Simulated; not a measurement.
**Stability checks on a candidate for Be₂Ag**

It comes from a database structure that was distorted and then relaxed.

Method: DFT PBE, scalar-relativistic, plane waves, PAW. Cutoff 420 eV, Γ-centred 10×10×10 mesh (6-atom cell), Gaussian smearing of 0.10 eV, no spin polarisation.

```cif
data_structure
_symmetry_space_group_name_H-M 'Fd-3m:1'
_symmetry_Int_Tables_number 227
_cell_length_a 6.4085
_cell_length_b 6.4085
_cell_length_c 6.4085
_cell_angle_alpha 90.000
_cell_angle_beta 90.000
_cell_angle_gamma 90.000
_cell_volume 263.20
loop_
_atom_site_label
_atom_site_type_symbol
_atom_site_symmetry_multiplicity
_atom_site_Wyckoff_symbol
_atom_site_fract_x
_atom_site_fract_y
_atom_site_fract_z
_atom_site_occupancy
Be1 Be 16 d 0.37500 0.62500 0.37500 1
Ag1 Ag 8 a 0.25000 0.25000 0.25000 1
```

The zero of energy is the elements' standard structures at the same level; no fitted shifts are applied.

**Question.** These tests were run: energy against the elements; random kick, then relaxation without symmetry; phonons at Γ; elastic tensor. What do they show?

**Answer.**

```csv
test,result
energy against the elements,+0.02 eV/atom
"random kick, then relaxation without symmetry",returns
phonons at Γ,lowest optical mode 167 cm⁻¹
elastic tensor,least eigenvalue 91 GPa
```

It fails none of these tests outright. Competing phases weren't compared here. Phonons away from Γ weren't computed. Undecided: energy against the elements (too near zero for this accuracy).

The k mesh leaves some 4 meV/atom of noise in the energy of each metallic cell. The kick test ran on a coarse mesh. The run for the phonons used a 10×10×10 k mesh and Fermi–Dirac smearing of 0.15 eV. The run for the elastic tensor used a 10×10×10 k mesh and Fermi–Dirac smearing of 0.15 eV.

Wall times, where recorded: PBE single point (6 atoms), 1.9 s; PBE cell relaxation (2 runs, 6 atoms), 11 to 12 s each; PBE phonon run, 95 s. They ran on one thread of Intel Xeon Platinum 8488C (Sapphire Rapids). Launch command: `dft run input.yaml --threads 1 --pin off --max-ram 2560MiB --backend cpu --events-out ev --progress --plain --runs-dir out`. The times give a sense of scale, and aren't a controlled comparison. The hosts were shared with other jobs. The program was a development build.
